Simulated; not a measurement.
Level of theory: DFT, PBEsol, scalar-relativistic, no spin polarisation; plane waves to 420 eV with PAW datasets, Γ-centred 8×8×4 mesh, 0.05 eV Gaussian smearing; PAW files: the program's generated set soft_2.

A crystal of composition XSe, relaxed at this level of theory, gives this pattern between 10° and 80°.

Cu Kα1 powder pattern (kinematic, no thermal factors).
```
2θ (°)  relative intensity
 20.11                 100
 25.03                  67
 29.77                  51
 35.20                  99
 36.19                  46
 40.87                  16
 43.68                  17
 46.75                  90
 50.06                  11
 51.37                  17
 55.01                  14
 57.29                  16
 61.84                   7
 62.66                   6
 63.16                  19
 63.80                  18
 65.73                   8
 71.36                  26
 73.19                  25
 73.95                   8
 74.41                  12
 76.81                   5
 78.00                   5
 79.93                   6
```

Q: Which lattice and cell does the pattern come from?

A: Hexagonal, space group P6_3/mmc (No. 194), a = 5.096 Å, b = 5.096 Å, c = 5.996 Å, α = 90.00°, β = 90.00°, γ = 120.00°. The line positions fix the lattice at most, not the space group, and lines under 1 % of the strongest aren't listed; this is the group of the computed cell.

The calculation on XSe, where X is one element, gave:

```
Band gap                                              : zero (metallic)
Density of states at the Fermi level                  : 0.84 states/(eV·atom)
Formation energy from the elements (0 K, uncorrected) : 0.00 eV/atom
Bulk modulus (Birch–Murnaghan)                        : 46 GPa
```

Sites: X on 2c, Se on 2d.

Q: Which element is X?
A. At
B. Tl
C. Bi
D. Pb

A: C. X is Bi, so the compound is BiSe.

This is a trial structure; measured cells of the compound in the Crystallography Open Database are in space group Fm-3m (rock salt).

No spin–orbit coupling, a notable omission for heavy elements.

Wall time of the runs with 4 atoms in the input, where recorded: PBEsol fixed-volume relaxation (4 runs), 14 to 21 s each; PBEsol single point, 35 s. They ran on 4 threads (processor not recorded). This isn't a like-for-like benchmark. The program was a development build.
